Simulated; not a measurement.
Input and output of a relaxation of cell and atoms on InGaN2 as one 4-atom ordering (P3m1) on the wurtzite lattice (a plane-wave code, PBE). The start is a rough guess from atomic radii.

Input (YAML):
```yaml
crystal:
  lattice:
    - [3.1319992348, 0.0, 0.0]
    - [-1.5659996174, 2.712390902, 0.0]
    - [0.0, 0.0, 5.1145547504]
  atoms:
    - { symbol: Ga, position: [0.3333333333, 0.6666666667, 0.0] }
    - { symbol: In, position: [0.6666666667, 0.3333333333, 0.5] }
    - { symbol: "N", position: [0.3333333333, 0.6666666667, 0.375] }
    - { symbol: "N", position: [0.6666666667, 0.3333333333, 0.875] }
kpoints:
  mp_grid: { grid: [12, 12, 4] }
hamiltonian:
  xc: pbe
scf:
  occupations: { method: fermi_dirac, width: 0.02 }
relax:
  f_tol: 0.005
  cell: {}
output:
  write_density: true
  write_potential: true
  elf: true
  volumetric_format: npy
```

Command: `dft run input.yaml --threads 2 --pin off --max-ram 2211MiB --backend cpu --events-out ev --progress --plain --runs-dir out`.

Problem. It ran on 2 threads of Intel(R) Xeon(R) Platinum 8375C CPU @ 2.90GHz (Ice Lake), on a shared host. About how long did it take, and what peak of host memory did it reach?

Solution. About 56 s, with a peak of 0.48 GiB.

The output, standing remarks left out:
```
Functional definition: PBE
Crystal: 4 atoms, lattice volume = 43.449 Å³
Basis set: ecut = 420 eV, 845 PW (Γ)
Bands: 22, of which v1, the nominal top of the filled ones, is band 18 counted from 1 (17 counted from 0)
Symmetry: 6 space group operations
Space group: P3m1 (ITA 156)
k-points: 69 of 576 (time reversal used)
relax step 1: F+E_penalty+E_count = -10146.88334872 eV  max|allowed force component| = 4.291e0 eV/Å  Δτ_max = 0.0000 Å  P = +65.481 GPa  Ω = 43.449 Å³
relax step 2: F+E_penalty+E_count = -10148.87802814 eV  max|allowed force component| = 1.077e0 eV/Å  Δτ_max = 0.0848 Å  P = +18.258 GPa  Ω = 50.023 Å³
relax step 3: F+E_penalty+E_count = -10149.12112461 eV  max|allowed force component| = 2.373e-1 eV/Å  Δτ_max = 0.0326 Å  P = +5.034 GPa  Ω = 53.197 Å³
relax step 4: F+E_penalty+E_count = -10149.13771612 eV  max|allowed force component| = 2.255e-1 eV/Å  Δτ_max = 0.0131 Å  P = -1.531 GPa  Ω = 55.367 Å³
relax step 5: F+E_penalty+E_count = -10149.14439898 eV  max|allowed force component| = 6.150e-2 eV/Å  Δτ_max = 0.0092 Å  P = -0.061 GPa  Ω = 54.818 Å³
relax step 6: F+E_penalty+E_count = -10149.14464978 eV  max|allowed force component| = 1.145e-2 eV/Å  Δτ_max = 0.0025 Å  P = +0.002 GPa  Ω = 54.800 Å³
relax step 7: F+E_penalty+E_count = -10149.14465447 eV  max|allowed force component| = 1.114e-3 eV/Å  Δτ_max = 0.0005 Å  P = -0.001 GPa  Ω = 54.800 Å³
relax step 8: F+E_penalty+E_count = -10149.23560540 eV  max|allowed force component| = 1.475e-2 eV/Å  Δτ_max = 0.0000 Å  P = +1.905 GPa  Ω = 54.800 Å³  (SCF on a basis re-selected at this cell)
relax step 9: F+E_penalty+E_count = -10149.23809600 eV  max|allowed force component| = 5.540e-3 eV/Å  Δτ_max = 0.0016 Å  P = +0.177 GPa  Ω = 55.461 Å³
relax step 10: F+E_penalty+E_count = -10149.23795181 eV  max|allowed force component| = 1.496e-3 eV/Å  Δτ_max = 0.0005 Å  P = +0.011 GPa  Ω = 55.529 Å³
relax step 11: F+E_penalty+E_count = -10149.23994549 eV  max|allowed force component| = 1.293e-3 eV/Å  Δτ_max = 0.0000 Å  P = +0.014 GPa  Ω = 55.529 Å³  (SCF on a basis re-selected at this cell)
Free energy (F): -10149.239945 eV
Internal energy: -10149.239940 eV  (E = F + TS)
E sigma→0 (E₀):  -10149.239943 eV
Entropy (-TS):   -0.000006 eV (-0.001 meV/atom)
Fermi energy:    9.372313 eV
--- Forces (eV/Å), atoms counted from 1 ---
  atom   1  Ga      0.00000      0.00000    -0.00001
  atom   2  In      0.00000      0.00000    -0.00060
  atom   3  N       0.00000      0.00000      0.00129
  atom   4  N       0.00000      0.00000    -0.00068
--- Stress (GPa, compression-positive) ---
        0.020758       0.000000       0.000000
        0.000000       0.020758       0.000000
        0.000000       0.000000       0.001391
  P = ⅓ Tr σ = 0.0143 GPa (0.143 kbar)
--- Relaxed structure (9 steps of the walk, 9 accepted, 2 SCFs on fresh bases) ---
  F+E_penalty+E_count = -10149.23994549 eV   max|allowed force component| = 1.293e-3 eV/Å
  cell:  # Å, volume = 55.5288 Å³
    - [3.395691, 0.000000, 0.000000]
    - [-1.697846, 2.940755, 0.000000]
    - [0.000000, 0.000000, 5.560719]
  atoms:
    - { symbol: Ga, position: [0.333333, 0.666667, 0.002363] }
    - { symbol: In, position: [0.666667, 0.333333, 0.500127] }
    - { symbol: N, position: [0.333333, 0.666667, 0.352352] }
    - { symbol: N, position: [0.666667, 0.333333, 0.895157] }
```

Planar averages along the third cell vector, from rho_z.tsv and v_z.tsv (valence density with its augmentation; electrostatic potential energy of an electron, of which only differences have a meaning):
```csv
z (Å),ρ (e/Å³),v_es (eV)
0.00,1.955,2.90
0.28,1.021,4.80
0.42,0.534,5.66
0.70,0.194,8.24
0.97,0.152,11.04
1.11,0.170,11.68
1.39,0.280,10.51
1.67,0.487,6.13
1.95,0.676,1.37
2.09,0.760,-0.45
2.36,0.980,-1.74
2.64,1.243,-1.18
2.78,1.265,-1.02
3.06,0.929,0.08
3.34,0.441,3.24
3.48,0.277,5.44
3.75,0.141,9.54
4.03,0.141,11.41
4.31,0.227,11.04
4.45,0.309,9.43
4.73,0.533,4.19
5.00,0.740,-0.05
5.14,0.909,-0.48
5.42,1.717,1.46
```

The walk took 9 steps and changed the volume by +27.8 %. The last SCF, on a fresh basis, lies 589 meV an atom below the first. At the end: the symmetry is P3m1 (No. 156, trigonal); a = 3.396 Å, c = 5.561 Å in the conventional setting, 13.88 Å³ an atom. Around Ga lie 4 N at 1.95–2.05 Å; around In lie 4 N at 2.13–2.20 Å; around N lie 1 Ga at 1.95 Å and 3 In at 2.13 Å; around N lie 3 Ga at 2.05 Å and 1 In at 2.20 Å.

No spin polarisation and no zero-point or thermal motion; the cell was built from a prototype and may be hypothetical.
